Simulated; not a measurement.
# Li: from pressures at one cell to lattice constants

Space group P6_3/mmc (No. 194). a = 3.054 Å, b = 3.054 Å, c = 4.995 Å, α = 90.00°, β = 90.00°, γ = 120.00°
| atom | site | symmetry | x | y | z |
| --- | --- | --- | --- | --- | --- |
| Li | 2c | -6m2 | 0.3333 | 0.6667 | 0.2500 |

The runs use the primitive cell with vectors (3.054, 0.000, 0.000), (-1.527, 2.645, 0.000), (0.000, 0.000, 4.995) Å, to which the k mesh refers.

The structure comes from a relaxation in the same program, started in the hcp type, and has space group P6_3/mmc. Whether it is a known phase or the ground state wasn't checked.

All-electron LAPW, scalar-relativistic.

Numerical set-up: a Γ-centred 16×16×9 k mesh, Fermi–Dirac smearing of 0.05 eV, basis error target 0.25 meV/atom, no spin polarisation.

With PBE, a Birch–Murnaghan fit over five volumes gives V0 = 20.22 Å³/atom, B0 = 13.9 GPa and B0′ = 3.34. At the listed cell (20.18 Å³/atom) the functionals give these pressures:

```tsv
functional	P (GPa)
PBE	0.03
LDA	-0.84
PBEsol	0.01
r²SCAN	0.54
```

(1) Taking the stiffness at this cell, B = B0 + B0′P = 13.9 GPa, to hold for all functionals, estimate each one's zero-pressure volume for this shape.

(2) A second LDA run at V/V(cell) = 1.04 gives -1.28 GPa. Use both LDA points to improve its estimate.

(3) A second r²SCAN run at V/V(cell) = 1.04 gives 0.00 GPa. Use both r²SCAN points to improve its estimate.

## Answers

(1) Murnaghan's form from the cell, V0 = V (1 − B0′P/B)^(−1/B0′), gives LDA 19.10, PBEsol 20.19, r²SCAN 21.03 Å³/atom, against 20.22 for PBE; in length, LDA -1.9 %, PBEsol 0.0 %, r²SCAN +1.3 % from PBE. Each functional's own stiffness differs, by 20 to 30 % at times, and the shifts of volume are uncertain by as much.

(2) The mean modulus over that step is −ΔP/Δln V = 11 GPa. A Murnaghan curve with the same B0′ through both points has B0 = 15 GPa and V0 = 18.95 Å³/atom, which replaces the first estimate of 19.10.

(3) The mean modulus over that step is −ΔP/Δln V = 14 GPa. A Murnaghan curve with the same B0′ through both points has B0 = 13 GPa and V0 = 20.98 Å³/atom, which replaces the first estimate of 21.03.

Cost: 10 timed runs behind this (inputs of 2 atoms) needed 2.1 to 5.3 s of wall time each (median 3.9 s), on one thread of AMD EPYC 9R14 (Zen 4) or Intel Xeon Platinum 8488C (Sapphire Rapids). Launch command: `dft run input.yaml --threads 1 --pin off --max-ram 2048MiB --backend cpu --events-out ev --progress --plain --runs-dir out`. The hosts were shared with other jobs. The program was a development build.
